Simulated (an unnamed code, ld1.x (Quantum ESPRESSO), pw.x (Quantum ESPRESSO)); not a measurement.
# From atom to crystal: TM potential for Si

```json
{
 "Element": "silicon (Si)",
 "Generator": "ld1.x (Quantum ESPRESSO) 7.5",
 "Type": "norm-conserving Troullier–Martins (Kleinman–Bylander form)",
 "Functional": "LDA (PW92)",
 "Relativity": "scalar-relativistic",
 "Frozen core": "[Ne]",
 "Valence charge": "4",
 "Reference configuration": "3s2 3p2",
 "Partial waves": "3p (bound): rc 1.90 bohr; 3d channel at 0.25 Ry: rc 1.75 bohr; 3s (bound): rc 1.90 bohr",
 "Local potential": "the s channel",
 "Core correction": "none"
}
```

Atomic tests: cutoffs needed: 15 Ry and 35 Ry (the cutoffs (Ry, on a coarse ladder) from which the occupation-weighted sum of valence levels, in a spherical-Bessel basis at the reference potential, stays within 10 and 1 mRy of its value at 400 Ry); ghost test: no extra level below or beside the all-electron valence levels (p, d, s, f tested) (spherical-Bessel basis up to 400 Ry, 20 bohr box); largest excitation error: +233 meV (all-electron minus pseudo) for 3s1 3p0, out of 7 test configurations.

Crystal test: diamond Si in pw.x 7.5, no spin, 9³ k-points, Fermi–Dirac smearing 0.01 Ry, cutoffs 45/180 Ry. The reference is all-electron LAPW (unnamed code) with the same functional, mesh and smearing; V0 and B0 come from Birch–Murnaghan fits to the pressures at five volumes. Errors are pseudo minus all-electron; Δ is the rms difference of the E(V) curves that follow from these fits, minima aligned, over ±6 % about the mean V0. Mesh and smearing are coarse, so the numbers serve the comparison and aren't converged zero-temperature values; the lattice is a test structure that the element need not adopt.

```json
{"V (Å³/atom)": "18.709", "P all-electron (GPa)": "5.46", "P pseudo (GPa)": "4.25"}
{"V (Å³/atom)": "19.202", "P all-electron (GPa)": "2.53", "P pseudo (GPa)": "1.44"}
{"V (Å³/atom)": "19.694", "P all-electron (GPa)": "-0.03", "P pseudo (GPa)": "-1.02"}
{"V (Å³/atom)": "20.186", "P all-electron (GPa)": "-2.29", "P pseudo (GPa)": "-3.17"}
{"V (Å³/atom)": "20.679", "P all-electron (GPa)": "-4.26", "P pseudo (GPa)": "-5.06"}
```

All-electron: a0 = 5.400 Å (V0 = 19.69 Å³/atom), B0 = 96.2 GPa.

Pseudopotential: mean pressure error (GPa): -0.99; a0 (Å): 5.382; a0 error (%): -0.35; B0 error (%): +0.1; Δ (meV/atom): 4.3.

Problem. At the middle volume, how do free energy and pressure move when the wave cutoff is lowered (ecutrho kept at four times it)?

Solution.

```json
{"cutoff (Ry)": "20", "shift of F (meV/atom)": "+87.1", "shift of P (GPa)": "-0.22"}
{"cutoff (Ry)": "27", "shift of F (meV/atom)": "+41.5", "shift of P (GPa)": "-0.77"}
{"cutoff (Ry)": "36", "shift of F (meV/atom)": "+5.1", "shift of P (GPa)": "-0.28"}
```

Input at the middle volume:

```
&control
  calculation='scf', prefix='x', pseudo_dir='./', outdir='./tmp', tstress=.true., disk_io='none'
/
&system
  ibrav=0, nat=2, ntyp=1, ecutwfc=45, ecutrho=180, nbnd=11,
  occupations='smearing', smearing='fd', degauss=0.01
/
&electrons
  conv_thr=1e-09, mixing_beta=0.4, electron_maxstep=70
/
ATOMIC_SPECIES
Si 1.0 Si.UPF
CELL_PARAMETERS angstrom
  0.00000000 2.70050288 2.70050288
  2.70050288 0.00000000 2.70050288
  2.70050288 2.70050288 0.00000000
ATOMIC_POSITIONS crystal
Si 0.0000 0.0000 0.0000
Si 0.2500 0.2500 0.2500
K_POINTS automatic
9 9 9 0 0 0
```

```bash
pw.x < Si.scf.in > Si.scf.out
```

Lines of the output:

```
Message from routine setup:
     using ibrav=0 with symmetry is DISCOURAGED, use correct ibrav instead
     lattice parameter (alat)  =       7.2170  a.u.
     unit-cell volume          =     265.8034 (a.u.)^3
     number of electrons       =         8.00
     number of Kohn-Sham states=           11
     kinetic-energy cutoff     =      45.0000  Ry
     charge density cutoff     =     180.0000  Ry
     scf convergence threshold =      1.0E-09
     Exchange-correlation= PW
     number of k points=    35  Fermi-Dirac smearing, width (Ry)=  0.0100
     iteration #  1     ecut=    45.00 Ry     beta= 0.40
     total energy              =     -15.88563618 Ry
     estimated scf accuracy    <       0.06144011 Ry
     iteration #  2     ecut=    45.00 Ry     beta= 0.40
     total energy              =     -15.88206390 Ry
     estimated scf accuracy    <       0.01590053 Ry
     iteration #  3     ecut=    45.00 Ry     beta= 0.40
     total energy              =     -15.88308637 Ry
     estimated scf accuracy    <       0.00031036 Ry
     iteration #  4     ecut=    45.00 Ry     beta= 0.40
     total energy              =     -15.88311029 Ry
     estimated scf accuracy    <       0.00000538 Ry
     iteration #  5     ecut=    45.00 Ry     beta= 0.40
     total energy              =     -15.88311153 Ry
     estimated scf accuracy    <       0.00000020 Ry
     iteration #  6     ecut=    45.00 Ry     beta= 0.40
     total energy              =     -15.88311156 Ry
     estimated scf accuracy    <          2.4E-09 Ry
     iteration #  7     ecut=    45.00 Ry     beta= 0.40
     the Fermi energy is     6.3943 ev
!    total energy              =     -15.88311156 Ry
     estimated scf accuracy    <          9.6E-11 Ry
     smearing contrib. (-TS)   =      -0.00035153 Ry
     The total energy is F=E-TS. E is the sum of the following terms:
     one-electron contribution =       4.72946370 Ry
     hartree contribution      =       1.08056122 Ry
     xc contribution           =      -4.80365937 Ry
     ewald contribution        =     -16.88912559 Ry
     convergence has been achieved in   7 iterations
          total   stress  (Ry/bohr**3)                   (kbar)     P=      -10.15
     Message from routine punch:
     Nothing written, as per user request (disk_io='none')
```

The run at the middle volume (35 k-points, 7 iterations) took about 4.5 s on one core of a shared host (Neoverse-V1, 64 threads, 503 GiB, load 11).
